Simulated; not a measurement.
# Mo2Se4 sheet: relaxing the atoms and single point

The task, for Mo2Se4 sheet: 6 runs in a chain (relaxing the atoms and single point).

Method: DFT PBE+D3(BJ), scalar-relativistic, plane waves, PAW, and further levels as typed in the inputs.

**1. The structure to begin with**

The structure is trigonal, space group P-3m1 (No. 164). The conventional cell has a = 3.257 Å, b = 3.257 Å, c = 25.800 Å, α = 90.00°, β = 90.00°, γ = 120.00°. Around Se (site symmetry 3m) lie 3 Mo at 2.52 Å. Mo (site symmetry 3m) has 6 Se at 2.52 Å as nearest neighbours.

Coordinates:

```cif
data_structure
_symmetry_space_group_name_H-M 'P-3m1'
_symmetry_Int_Tables_number 164
_cell_length_a 3.2571
_cell_length_b 3.2571
_cell_length_c 25.8000
_cell_angle_alpha 90.000
_cell_angle_beta 90.000
_cell_angle_gamma 120.000
_cell_volume 237.04
loop_
_atom_site_label
_atom_site_type_symbol
_atom_site_symmetry_multiplicity
_atom_site_Wyckoff_symbol
_atom_site_fract_x
_atom_site_fract_y
_atom_site_fract_z
_atom_site_occupancy
Se1 Se 2 d 0.66667 0.33333 0.31185 1
Mo1 Mo 2 d 0.33333 0.66667 0.37664 1
Se2 Se 2 d 0.66667 0.33333 0.44140 1
```

**2. Relaxing the atoms: Mo2Se4 sheet, no spin**

File input.yaml:

```yaml
crystal:
  lattice:
    - [3.2571, 0.0, 0.0]
    - [-1.62855, 2.82073176, 0.0]
    - [0.0, 0.0, 25.8]
  atoms:
    - { symbol: Se, position: [0.666667, 0.333333, 0.311854] }
    - { symbol: Mo, position: [0.333333, 0.666667, 0.376636] }
    - { symbol: Se, position: [0.666667, 0.333333, 0.441405] }
    - { symbol: Se, position: [0.333333, 0.666667, 0.558595] }
    - { symbol: Mo, position: [0.666667, 0.333333, 0.623364] }
    - { symbol: Se, position: [0.333333, 0.666667, 0.688146] }
scf:
  occupations: { method: fixed }
  n_extra_bands: 6
output:
  forces: true
  stress: false
  write_density: true
  write_potential: true
  elf: true
  volumetric_format: npy
kpoints:
  mp_grid: { grid: [12, 12, 1] }
efield:
  axis: 3
  dipole_correction: true
hamiltonian:
  xc: pbe
  dispersion: d3bj
relax:
  f_tol: 0.005
  max_steps: 120
```

On the command line:

```sh
dft run input.yaml --threads 2 --pin off --max-ram 6144MiB --backend cpu --events-out ev --progress --plain --runs-dir out
```

The program printed:

```text
Warning: the atoms were moved onto the symmetric positions of the space group found under crystal.symmetry.tolerance 1.0e-5 (fractional; no operation is sought that the atoms, as they stand in a round, miss by more than twice it, and no atom is moved by as much as it), and the run uses the moved positions. Before a round's move an operation carried an atom to 3.26e-6 Å from where it should land, the largest such distance. Atom 0 (counting from 0) moved farthest, by 1.88e-6 Å; the longest move in fractions of the cell, of whichever atom, is 0.04 of the tolerance, in 1 round. To run the atoms as typed, lower crystal.symmetry.tolerance until the operations that they miss are no longer found, or set crystal.symmetry.detect: false (a key that needs symmetry detection or time reversal refuses this as the deck is read). The positions used, in the order of the run's atom list: position: [0.6666666666666666, 0.3333333333333333, 0.311854]; position: [0.3333333333333333, 0.6666666666666666, 0.376636]; position: [0.6666666666666666, 0.3333333333333333, 0.441405]; position: [0.3333333333333333, 0.6666666666666666, 0.558595]; position: [0.6666666666666666, 0.3333333333333333, 0.623364]; position: [0.3333333333333333, 0.6666666666666666, 0.688146]; The lattice was moved too: crystal.lattice misses the space group found at crystal.symmetry.tolerance 1.0e-5 in a digit that the deck types, which is why this is a warning: making the lattice exact moves one of its numbers by a whole unit of that number's last typed decimal, or more. The operation that it misses by the most changes a squared length by the fraction 2.56e-7. The run uses the lattice that is a stretch of the typed one, with no rotation, onto the one that keeps every operation to a double's rounding (on a very oblique basis the stretch itself rounds by more); the deck's lattice vector that moved farthest moved by 2.41e-7 Å. To run the lattice as typed, set crystal.symmetry.tolerance under 2.56e-7, the least fraction by which an operation that the lattice misses changes a squared length (the same key also sets how far an atom may lie from its image, so lowering it can lose operations that the atoms keep only within it), or set crystal.symmetry.detect: false, as for the atoms. crystal.lattice made exact, in Å and degrees: [[3.257100240947736, 0.0, 0.0], [-1.628550120473868, 2.8207315513331555, 0.0], [0.0, 0.0, 25.8]]. Pasted over the deck's crystal.lattice, beside positions in fractional coordinates, it runs the same cell (given as lengths and angles, that cell in the form's own orientation, a rigid turn of the misfit's size from the one run here, for which a checkpoint.post_process_only pass over this run's state can be refused: where this run relaxes nothing, give such a pass this deck's own crystal.lattice, as typed; behind a relaxation, as crystal.lattice, the state's own cell, identity.cell in its checkpoint.json), and a matrix so pasted ends this notice, except on a very skew basis of the lattice, where the rounding of the pasted numbers themselves can read as a misfit: the cell is then moved again, and that move is told again. The lattice as run is in this notice's lattice.as_run_ang field (Run.prep()["deck_notices"] in Python, the deck_notice line of an events file, deck_notices of dft run --dry-run=json, or deck_notices in record.json in the deck's checkpoint.write directory).
Warning: RAYON_NUM_THREADS=2 ignored (pool sized by the plan → 2); use --threads N
scf.n_extra_bands = 6 over 46 filled bands (N_el = 92.0): the run solves 52 bands
Engine: dft, x86_64-unknown-linux-gnu
Pseudopotentials: kind: paw
Pseudopotential: Se, paw, valence charge 16, recommended cutoff 420 eV (normal), Se.paw
Pseudopotential: Mo, paw, valence charge 14, recommended cutoff 420 eV (normal), Mo.paw
Functional definition: PBE
  parameter kappa = 0.804
  parameter beta = 0.06672455060314922
  exchange = pbe_x(kappa = kappa, mu = beta*pi^2/3)
  correlation = pbe_c(beta = beta)
Crystal: 6 atoms, lattice volume = 237.035 Å³
Basis set: ecut = 420 eV, 4743 PW (Γ), exchange–correlation on 48×48×360 points (8 copies of the dense FFT grid, shifted against one another)
Bands: 52, of which v1, the nominal top of the filled ones, is band 46 counted from 1 (45 counted from 0)
Symmetry: 6 space group operations
k-points: 19 of 144 (time reversal used)
Non-local potential: Se, projectors of the file, l = 0: 2, l = 1: 2, l = 2: 3, l = 3: 1
Non-local potential: Mo, projectors of the file, l = 0: 3, l = 1: 2, l = 2: 2, l = 3: 1
PAW form: soft (Blöchl's): semilocal exchange-correlation on the pseudo side does not see the compensation charge
PAW one-centre angular grid: Se, 590 points (default); XC on 64 Gauss nodes
PAW one-centre angular grid: Mo, 590 points (default); XC on 64 Gauss nodes
Initial density: superposition of atomic densities (neutral atoms: chi_scale 0, normalization atom), corrected by the library's trained network
Initial wavefunctions: pseudopotential atomic-orbital guess
Functional: x = pbe(κ = 0.804, μ = 0.2195149727645171), c = pbe(β = 0.06672455060314922)
SCF iter   1: F=—  HF=-31794.824524 eV  |F-HF|=—  |Δ(HF+E_count)|=         —  Δρ=4.09e-3  dr2=1.82e-1  ethr=1.77e-3  p=0.000 e·Å  D=1.79e-13 V/Å  ΔV_dip=-0.00 eV  dr2_dipole=3.78e-10  V_vac-E_F(+/−)=4.76/4.76 eV  ⟨swp⟩=5.1  Hψ=3251  notcnv=0  defer=47
efield: sawtooth ramp at fractional position 0.9500 (placed from the atoms, in the widest stretch of the axis that holds none; the zero of the levels goes with the place), width 0.1000; the density the first Hamiltonian is built on has a dipole p = 0.000 e·Å; the dipole correction subtracts the counter field D = 1.79e-13 V/Å, which shifts the + side's vacuum level by -0.00 eV against the − side's; the planar-averaged density in the ramp window peaks in size at 2.2e-5 e/Å³
preconditioner: auto → Resta (q_TF=auto, 2.330 Å⁻¹)  ε∞=4.7  [insulator: Δε(μ)=1.098 eV  Ē_g=7.494 eV  n_scr=48 (ndim 8)  ℏωp=14.5 eV  f_vac=0.502  ε∞_Penn≈4.7  vacuum switching on, ρ_ref=4.1e-3 e/Å³]
SCF iter   2: F=—  HF=-31794.821517 eV  |F-HF|=—  |Δ(HF+E_count)|=   3.01e-3  Δρ=2.63e-3  dr2=5.30e-2  ethr=1.98e-4  p=-0.000 e·Å  D=-5.25e-6 V/Å  ΔV_dip=0.00 eV  dr2_dipole=2.38e-10  V_vac-E_F(+/−)=5.09/5.09 eV  ⟨swp⟩=2.7  Hψ=1464  notcnv=0  defer=72
density mixer auto → msr1: gapped (density of states about μ 0.18 of a free-electron gas's, 48 screened modes)
SCF iter   3: F=—  HF=-31794.818628 eV  |F-HF|=—  |Δ(HF+E_count)|=   2.89e-3  Δρ=1.57e-3  dr2=2.12e-3  ethr=5.76e-5  p=-0.000 e·Å  D=-3.35e-6 V/Å  ΔV_dip=0.00 eV  dr2_dipole=7.97e-11  V_vac-E_F(+/−)=4.99/4.99 eV  ⟨swp⟩=2.1  Hψ=1230  notcnv=0  defer=76
SCF iter   4: F=—  HF=-31794.821330 eV  |F-HF|=—  |Δ(HF+E_count)|=   2.70e-3  Δρ=2.95e-4  dr2=5.78e-4  ethr=2.30e-6  p=0.000 e·Å  D=2.29e-6 V/Å  ΔV_dip=-0.00 eV  dr2_dipole=1.30e-9  V_vac-E_F(+/−)=5.04/5.04 eV  ⟨swp⟩=3.3  Hψ=1698  notcnv=0  defer=76
SCF iter   5: F=—  HF=-31794.821199 eV  |F-HF|=—  |Δ(HF+E_count)|=   1.31e-4  Δρ=8.90e-5  dr2=7.98e-5  ethr=6.28e-7  p=-0.000 e·Å  D=-1.78e-6 V/Å  ΔV_dip=0.00 eV  dr2_dipole=2.17e-10  V_vac-E_F(+/−)=5.04/5.04 eV  ⟨swp⟩=2.4  Hψ=1439  notcnv=0  defer=74
SCF iter   6: F=—  HF=-31794.821193 eV  |F-HF|=—  |Δ(HF+E_count)|=   5.46e-6  Δρ=4.76e-5  dr2=6.94e-6  ethr=8.68e-8  p=-0.000 e·Å  D=-3.33e-7 V/Å  ΔV_dip=0.00 eV  dr2_dipole=9.82e-13  V_vac-E_F(+/−)=5.04/5.04 eV  ⟨swp⟩=2.0  Hψ=1204  notcnv=0  defer=74
SCF iter   7: F=—  HF=-31794.821193 eV  |F-HF|=—  |Δ(HF+E_count)|=   1.01e-7  Δρ=2.22e-5  dr2=8.13e-6  ethr=7.54e-9  p=-0.000 e·Å  D=-2.97e-8 V/Å  ΔV_dip=0.00 eV  dr2_dipole=5.98e-12  V_vac-E_F(+/−)=5.04/5.04 eV  ⟨swp⟩=3.2  Hψ=1997  notcnv=0  defer=76
SCF iter   8: F=-31794.821193 eV  HF=-31794.821193 eV  |F-HF|=8.05e-9  |Δ(HF+E_count)|=   7.67e-7  Δρ=3.61e-6  dr2=6.42e-8  ethr=6.79e-10  p=-0.000 e·Å  D=-7.08e-7 V/Å  ΔV_dip=0.00 eV  dr2_dipole=6.44e-11  V_vac-E_F(+/−)=5.04/5.04 eV  ⟨swp⟩=9.9  Hψ=7852  notcnv=0
SCF 1 converged in 8 iterations: F = -31794.821193 eV  dr2 = 6.42e-8
relax step   1: F+E_penalty+E_count = -31794.82119258 eV  Δ(F+E_penalty+E_count) = +0.000e0 eV  max|allowed force component| = 1.956e-1 eV/Å  Δτ_max = 0.0000 Å  (8 SCF iters, dr2 threshold 6.25e-7 eV, accepted)
[... 14 lines left out ...]
relax step   2: F+E_penalty+E_count = -31794.82133620 eV  Δ(F+E_penalty+E_count) = -1.436e-4 eV  max|allowed force component| = 1.909e-1 eV/Å  Δτ_max = 0.0427 Å  (7 SCF iters, dr2 threshold 2.39e-6 eV, accepted)
[... 9 lines left out ...]
relax step   3: F+E_penalty+E_count = -31794.82551480 eV  Δ(F+E_penalty+E_count) = -4.179e-3 eV  max|allowed force component| = 1.659e-2 eV/Å  Δτ_max = 0.0213 Å  (5 SCF iters, dr2 threshold 2.28e-6 eV, accepted)
[... 10 lines left out ...]
relax step   4: F+E_penalty+E_count = -31794.82562532 eV  Δ(F+E_penalty+E_count) = -1.105e-4 eV  max|allowed force component| = 1.214e-2 eV/Å  Δτ_max = 0.0038 Å  (6 SCF iters, accepted)
[... 12 lines left out ...]
relax step   5: F+E_penalty+E_count = -31794.82574540 eV  Δ(F+E_penalty+E_count) = -1.201e-4 eV  max|allowed force component| = 1.447e-3 eV/Å  Δτ_max = 0.0076 Å  (8 SCF iters, accepted)
NSCF: frozen V_eff on 19 k-points
the band table was solved once a step of the walk had ended and its energy, with any forces and stress, was formed, with the checks that follow a solve (4798 applications of the Hamiltonian). They found nothing against the state; the energy, forces and stress were not computed again (output.eigenvalues in the input reference)
SCF converged after 8 iterations
Stability not checked: this state was not tested for a lower state beside it, because the mixer in use, unlike msr1, does not test its closes by its own steps (another_mixer; see scf.mixing.algorithm and scf.lower_state_search)
Free energy (F): -31794.825745 eV
Harris-Foulkes:  -31794.825745 eV  (|F-HF|=5.78e-9)
Internal energy: -31794.825745 eV  (E = F + TS)
E sigma→0 (E₀):  -31794.825745 eV
Fermi energy:    3.764215 eV
Dipole field:    D = -0.000000 V/Å  (p = -0.000000 e·Å, saw-weighted, corrected)
Work function:   Φ+ = 5.0810 eV   Φ− = 5.0810 eV
Levels:          The Fermi level and band energies are counted from a zero that moves with the ramp; work functions are not
--- Per-component energies (eV) ---
  E_band       = -2407.392985
  E_kinetic    = 1361.102243
  E_local      = -111055.637063  (includes V_loc(G=0)·N_el)
  E_nonlocal   = -2095.863164
  E_hartree    = 54825.231150
  E_xc         = -786.604665
  E_vxc        = -854.558522  (∫ρ·V_xc dr)
  E_paw        = -14048.276822  (= ΣΔE_a)
  E_vpaw       = 587.095953  (= ΣTr[D̂ρ^β])
  E_aug_tail   = -0.002310  (compensation charges beyond the density's cutoff)
  E_efield     = 0.000000  (sawtooth field / dipole correction)
  E_vefield    = 0.000000  (∫n·V_field dr)
  E_ewald      = 40007.717491
  E_disp       = -2.492606  (pairwise vdW)
  E_smearing   = -0.000000  (= −TS)
  E_closure    = -0.000000  (closes the sum)
  Σ components = -31794.825745   (vs F -31794.825745, Δ=0.00e0)
--- Forces (eV/Å), atoms counted from 1 ---
  atom   1  Se     0.00000000    -0.00000000     0.00144679
  atom   2  Mo    -0.00000000     0.00000000     0.00076896
  atom   3  Se     0.00000000    -0.00000000     0.00141902
  atom   4  Se     0.00000000     0.00000000    -0.00141869
  atom   5  Mo    -0.00000000    -0.00000000    -0.00076861
  atom   6  Se     0.00000000     0.00000000    -0.00144729
  max |Σ_I F_I| component: 1.85e-7 eV/Å
--- Band table (eV; the first three rows and the last of 19) ---
  k-point 0: bands = ["-57.1981", "-57.1981", "-43.8285", "-43.8285", "-43.8285", "-43.8285", "-43.8114", "-43.8114", "-43.8114", "-43.8114", "-43.7931", "-43.7931", "-43.7927", "-43.7927", "-43.7791", "-43.7787", "-43.7695", "-43.7695", "-43.7695", "-43.7695", "-43.7533", "-43.7533", "-31.3785", "-31.3785", "-31.1524", "-31.1524", "-31.1524", "-31.1524", "-10.9042", "-10.7113", "-9.9249", "-9.6698", "-2.3424", "-1.6860", "0.9449", "1.5256", "1.5256", "1.5353", "1.5353", "2.1699", "2.5245", "2.5245", "2.5531", "2.5531", "2.9841", "3.7642", "6.5303", "6.5303", "6.5877", "6.5877", "6.7366", "6.7366"]
[... 3 lines left out ...]
--- Relaxed structure (5 steps of the walk, 5 accepted, 0 SCFs on fresh bases) ---
  F+E_penalty+E_count = -31794.82574540 eV   max|allowed force component| = 1.447e-3 eV/Å
  atoms:
    - { symbol: Se, position: [0.6666666666666666, 0.33333333333333326, 0.3107076630466313] }
    - { symbol: Mo, position: [0.33333333333333326, 0.6666666666666665, 0.37594428850822725] }
    - { symbol: Se, position: [0.6666666666666666, 0.33333333333333326, 0.4411703795115545] }
    - { symbol: Se, position: [0.33333333333333326, 0.6666666666666665, 0.558829619633533] }
    - { symbol: Mo, position: [0.6666666666666666, 0.33333333333333326, 0.6240557113932319] }
    - { symbol: Se, position: [0.33333333333333326, 0.6666666666666665, 0.6892923379068222] }
```

Wall time 52 s (2 threads of Intel Xeon Platinum 8259CL at 2.50GHz (Skylake/Cascade Lake), shared host); peak memory 0.68 GiB.

Relaxation path:

| step | E - E(step 1) (eV/cell) | largest force component (eV/Å) |
| --- | --- | --- |
| 1 | 0.0000 | 0.1956 |
| 2 | -0.0001 | 0.1909 |
| 3 | -0.0043 | 0.0166 |
| 4 | -0.0044 | 0.0121 |
| 5 | -0.0046 | 0.0014 |

Step 1 is the start.

Density in a lattice plane of the grid's cell (edges 3.26 and 25.80 Å, at 0.333 of the third edge), which holds Se and Mo.

Ten even steps from '0' (0.00 e/Å³) to '9' (24.64 e/Å³):
```
000000
000000
000000
000000
000000
000000
000010
000010
000000
000000
000191
000000
000000
000181
000000
000000
000000
000000
000000
000000
```
Columns run along the first of these edges and rows up along the second, over one cell in 6 and 20 even steps from the bottom left corner. Atoms in the plane (fractional): Se at (0.67, 0.31), Se at (0.67, 0.44), Mo at (0.67, 0.62).

ELF in the same plane.

Ten even steps from ' ' (0.00) to '@' (0.82):
```
            
            
            
            
::++::      
%%%%##--..--
--++--++%%++
--++--++%%++
%%%%##--..--
      ::==::
%%..##%%--%%
--..--******
--..--######
%%..##%%==%%
::  ::%%@@%%
            
            
            
            
            
```
Columns run along the first of these edges and rows up along the second, over one cell in 6 and 20 even steps from the bottom left corner. Atoms in the plane (fractional): Se at (0.67, 0.31), Se at (0.67, 0.44), Mo at (0.67, 0.62).

Both are smooth fields of the valence electrons: close to the nuclei they are not physical.

Outside the cores ELF peaks at 0.89 beside Se, off the lines to its neighbours, 1.0 Å from Se; 0.79 on the Se–Mo line, 0.9 Å from Se.

**3. Single point: PBE with spin-orbit coupling**

It takes the final geometry of step 2.

File input.yaml:

```yaml
crystal:
  lattice:
    - [3.2571002409, 0.0, 0.0]
    - [-1.6285501205, 2.8207315513, 0.0]
    - [0.0, 0.0, 25.8]
  atoms:
    - { symbol: Se, position: [0.6666666667, 0.3333333333, 0.310707663] }
    - { symbol: Mo, position: [0.3333333333, 0.6666666667, 0.3759442885] }
    - { symbol: Se, position: [0.6666666667, 0.3333333333, 0.4411703795] }
    - { symbol: Se, position: [0.3333333333, 0.6666666667, 0.5588296196] }
    - { symbol: Mo, position: [0.6666666667, 0.3333333333, 0.6240557114] }
    - { symbol: Se, position: [0.3333333333, 0.6666666667, 0.6892923379] }
scf:
  occupations: { method: fixed }
  n_extra_bands: 6
output: {}
kpoints:
  mp_grid: { grid: [12, 12, 1] }
efield:
  axis: 3
  dipole_correction: true
hamiltonian:
  xc: pbe
  pseudopotentials: { kind: paw_fr }
magnetization:
  noncollinear: true
  spin_orbit: true
```

On the command line:

```sh
dft run input.yaml --threads 2 --pin off --max-ram 6144MiB --backend cpu --events-out ev --progress --plain --runs-dir out
```

The program printed, cut to the lines that bear on the results:

```text
[...]
SCF converged after 13 iterations
Stability not checked: this state was not tested for a lower state beside it, because the mixer in use, unlike msr1, does not test its closes by its own steps (another_mixer; see scf.mixing.algorithm and scf.lower_state_search)
Magnetization: |M| = 0.0000 μB,  M = (+0.0000, +0.0000, +0.0000) μB
Absolute magnetization: 0.0000 μB (∫|m|)
  site 0: m = (+0.0000, +0.0000, +0.0000) μB, |m| = 0.0000 μB  (R = 1.04 Å)
  site 1: m = (+0.0000, +0.0000, +0.0000) μB, |m| = 0.0000 μB  (R = 1.04 Å)
  site 2: m = (+0.0000, +0.0000, +0.0000) μB, |m| = 0.0000 μB  (R = 1.04 Å)
  site 3: m = (+0.0000, +0.0000, +0.0000) μB, |m| = 0.0000 μB  (R = 1.04 Å)
  site 4: m = (+0.0000, +0.0000, +0.0000) μB, |m| = 0.0000 μB  (R = 1.04 Å)
  site 5: m = (+0.0000, +0.0000, +0.0000) μB, |m| = 0.0000 μB  (R = 1.04 Å)
Free energy (F): -31795.329094 eV
[...]
E sigma→0 (E₀):  -31795.329094 eV
Fermi energy:    3.778144 eV
Dipole field:    D = -0.000000 V/Å  (p = -0.000001 e·Å, saw-weighted, corrected)
Work function:   Φ+ = 5.0661 eV   Φ− = 5.0661 eV
Levels:          The Fermi level and band energies are counted from a zero that moves with the ramp; work functions are not
[...]
--- Band table (eV; the first three rows and the last of 19) ---
[...]
```

Run time: 1.7 min. Hardware: 2 threads of Intel Xeon Platinum 8259CL at 2.50GHz (Skylake/Cascade Lake), shared host; peak memory 1.7 GiB.

**4. Relaxing the atoms: PBE+D3(BJ), no spin**

File input.yaml:

```yaml
crystal:
  lattice:
    - [3.3229, 0.0, 0.0]
    - [-1.66145, 2.87771624, 0.0]
    - [0.0, 0.0, 25.8]
  atoms:
    - { symbol: Se, position: [0.666667, 0.333333, 0.311854] }
    - { symbol: Mo, position: [0.333333, 0.666667, 0.376636] }
    - { symbol: Se, position: [0.666667, 0.333333, 0.441405] }
    - { symbol: Se, position: [0.333333, 0.666667, 0.558595] }
    - { symbol: Mo, position: [0.666667, 0.333333, 0.623364] }
    - { symbol: Se, position: [0.333333, 0.666667, 0.688146] }
scf:
  occupations: { method: fixed }
  n_extra_bands: 6
output:
  forces: true
  stress: false
kpoints:
  mp_grid: { grid: [12, 12, 1] }
efield:
  axis: 3
  dipole_correction: true
hamiltonian:
  xc: pbe
  dispersion: d3bj
relax:
  f_tol: 0.005
  max_steps: 120
```

On the command line:

```sh
dft run input.yaml --threads 2 --pin off --max-ram 6144MiB --backend cpu --events-out ev --progress --plain --runs-dir out
```

The program printed, cut to the lines that bear on the results:

```text
Warning: the atoms were moved onto the symmetric positions of the space group found under crystal.symmetry.tolerance 1.0e-5 (fractional; no operation is sought that the atoms, as they stand in a round, miss by more than twice it, and no atom is moved by as much as it), and the run uses [...]
Warning: RAYON_NUM_THREADS=2 ignored (pool sized by the plan → 2); use --threads N
scf.n_extra_bands = 6 over 46 filled bands (N_el = 92.0): the run solves 52 bands
[...]
Pseudopotentials: kind: paw
Pseudopotential: Se, paw, valence charge 16, recommended cutoff 420 eV (normal), Se.paw
Pseudopotential: Mo, paw, valence charge 14, recommended cutoff 420 eV (normal), Mo.paw
Functional definition: PBE
[...]
Crystal: 6 atoms, lattice volume = 246.709 Å³
Basis set: ecut = 420 eV, 4923 PW (Γ), exchange–correlation on 48×48×360 points (8 copies of the dense FFT grid, shifted against one another)
Bands: 52, of which v1, the nominal top of the filled ones, is band 46 counted from 1 (45 counted from 0)
Symmetry: 6 space group operations
[...]
--- Forces (eV/Å), atoms counted from 1 ---
  atom   1  Se     0.00000000     0.00000000     0.00093671
  atom   2  Mo     0.00000000    -0.00000000    -0.00010163
  atom   3  Se     0.00000000     0.00000000     0.00083469
  atom   4  Se     0.00000000    -0.00000000    -0.00083416
  atom   5  Mo    -0.00000000     0.00000000     0.00010582
  atom   6  Se     0.00000000    -0.00000000    -0.00094110
[...]
--- Band table (eV; the first three rows and the last of 19) ---
[...]
--- Relaxed structure (5 steps of the walk, 3 accepted, 0 SCFs on fresh bases) ---
  F+E_penalty+E_count = -31794.80590006 eV   max|allowed force component| = 9.412e-4 eV/Å
  atoms:
    - { symbol: Se, position: [0.6666666666666665, 0.3333333333333333, 0.31265001965507927] }
    - { symbol: Mo, position: [0.3333333333333333, 0.6666666666666666, 0.37698801213418154] }
    - { symbol: Se, position: [0.6666666666666665, 0.3333333333333333, 0.44130819503255464] }
    - { symbol: Se, position: [0.3333333333333333, 0.6666666666666666, 0.5586918010638912] }
    - { symbol: Mo, position: [0.6666666666666665, 0.3333333333333333, 0.6230119845071955] }
    - { symbol: Se, position: [0.3333333333333333, 0.6666666666666666, 0.687349987607098] }
```

Wall time 42 s (2 threads of Intel Xeon Platinum 8259CL at 2.50GHz (Skylake/Cascade Lake), shared host); peak memory 0.64 GiB.

Relaxation path:

```
step  energy from step 1 (eV/cell)  largest force component (eV/Å)
   1                        0.0000                          0.1857
   2                        0.0029                          0.2538
   3                       -0.0042                          0.0102
   4                       -0.0039                          0.0133
   5                       -0.0043                          0.0009
```

Step 1 is the start. Steps 2, 4 were tried and not accepted.

(Continued in part 2 of 2.)
